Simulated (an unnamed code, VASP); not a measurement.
Two plane-wave programs on Be2H

Contents of INCAR:

```
  ALGO = Normal
  EDIFF = 1E-6
  EDIFFG = -0.01
  ENCUT = 600
  GGA = PE
  IBRION = 2
  ISIF = 3
  ISMEAR = 0
  LASPH = T
  LCHARG = F
  LREAL = F
  LWAVE = F
  NELM = 100
  NSW = 100
  PREC = Accurate
  SIGMA = 0.1
```

Contents of KPOINTS:

```
k-points
0
Gamma
  24 24 12
```

The input POSCAR:

```
Be2H
1.0
    2.3783211033      0.0000000000      0.0000000000
   -1.1891605517      2.0596864939      0.0000000000
    0.0000000000      0.0000000000      4.0687609140
Be H
2 1
Direct
    0.3333333333      0.6666666667      0.2870266905
    0.6666666667      0.3333333333      0.7129733095
    0.0000000000      0.0000000000      0.0000000000
```

Input for the unnamed code:

```yaml
crystal:
  lattice:
    - [2.3783211033, 0.0, 0.0]
    - [-1.1891605517, 2.0596864939, 0.0]
    - [0.0, 0.0, 4.068760914]
  atoms:
    - { symbol: Be, position: [0.3333333333, 0.6666666667, 0.2870266905] }
    - { symbol: Be, position: [0.6666666667, 0.3333333333, 0.7129733095] }
    - { symbol: H, position: [0.0, 0.0, 0.0] }
basis:
  ecutwfc: 420
kpoints:
  mp_grid: { grid: [24, 24, 12] }
hamiltonian:
  xc: pbe
scf:
  occupations: { method: gaussian, width: 0.1 }
output:
  forces: true
  stress: true
  eigenvalues: true
relax:
  adjacent_minimum: "off"
  f_tol: 0.01
  max_steps: 80
  cell: { stress_tol: 0.05 }
```

Change from the starting cell: species swapped into the FeI2 type (P-3m1, No. 164).

Alike in both runs: task relaxation of cell and atoms; functional PBE; k mesh 24 × 24 × 12; occupations gaussian, width 0.1 eV; no spin polarisation.

|  | VASP | unnamed code |
| --- | --- | --- |
| version | VASP 6.6.1 | unnamed code |
| potentials or method | VASP PAW PBE potentials, release 64 (Be, H) | scalar-relativistic, plane waves, PAW |
| plane-wave cutoff (eV) | 600 | 420 |
| valence electrons in the cell | 5 | 5 |

|  | VASP | unnamed code | unnamed code less VASP |
| --- | --- | --- | --- |
| gap on the k mesh at the Fermi level, each at its own relaxed structure (eV) | none | none | - |
| relaxed volume (Å³/atom) | 6.74 | 6.73 | -0.011 |
| relaxed cell length with the largest relative difference (Å) | 2.220 | 2.218 | -0.0021 |
| energy change over the relaxation (meV/atom) | -65 | -65 | -0.6 |

A gap of «none» marks a metal or a gap that the smearing closes.

Run times:

|  | unnamed code | VASP |
| --- | --- | --- |
| wall time | 89 s | not given |
| run on | 1 thread | 1 core |
| processor | Arm Neoverse V1 | Intel Xeon Platinum 8488C (Sapphire Rapids) |
| launch command | `dft run input.yaml --threads 1 --pin off --max-ram 2048MiB --backend cpu --events-out ev --progress --plain --runs-dir out` | `mpirun -np 1 vasp_std > vasp.out` |

Each time is that of a single run on a host shared with other jobs, which can slow it. The unnamed code's time covers its whole relaxation, of 12 steps. The unnamed code was a development build.
